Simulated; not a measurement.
## Ti₂WC₃: stable or not

The cell was found from a structure generator's guess, not taken from experiment.

Method: DFT PBE, scalar-relativistic, plane waves, PAW. Plane waves to 420 eV, a 12×12×6 mesh through Γ for the 6-atom cell and 0.10 eV Gaussian smearing; no spin polarisation.

```
Ti W C
1.0
     3.06767    0.00000    0.00000
    -1.53383    2.65668    0.00000
     0.00000    0.00000    7.53740
Ti W C
2 1 3
Direct
  0.33333 0.66667 0.66599
  0.66667 0.33333 0.33401
  0.00000 0.00000 0.00000
  0.66667 0.33333 0.83250
  0.00000 0.00000 0.50000
  0.33333 0.66667 0.16750
```

Formation energies are uncorrected and refer to the elements' standard structures at the same level.

**Question.** These tests were run: energy against the elements; random kick, then relaxation without symmetry; phonons at Γ. What do they show?

**Answer.**

```csv
test,result
energy against the elements,−0.57 eV/atom
"random kick, then relaxation without symmetry",returns
phonons at Γ,lowest optical mode 112 cm⁻¹
```

It fails none of these tests. Whether a mixture of other phases lies lower isn't tested here. Phonons away from Γ weren't computed.

These runs have no spin–orbit coupling, which can matter for W. The reference form of C is held partly by dispersion forces, which this level lacks. The kick test ran on a coarse mesh. The run for the phonons used a 12×12×6 k mesh and Fermi–Dirac smearing of 0.15 eV.

Wall time of the runs, where recorded: PBE single point (2 runs, 6 atoms), 6.4 to 8 s each; PBE cell relaxation (2 runs, 6 atoms), 20 to 45 s each; PBE phonon run, 8.4 min. They ran on one thread of Intel Xeon Platinum 8259CL (Skylake/Cascade Lake). Each time covers all that its run computed. The hosts were shared, so the times are rough. The program was a development build.
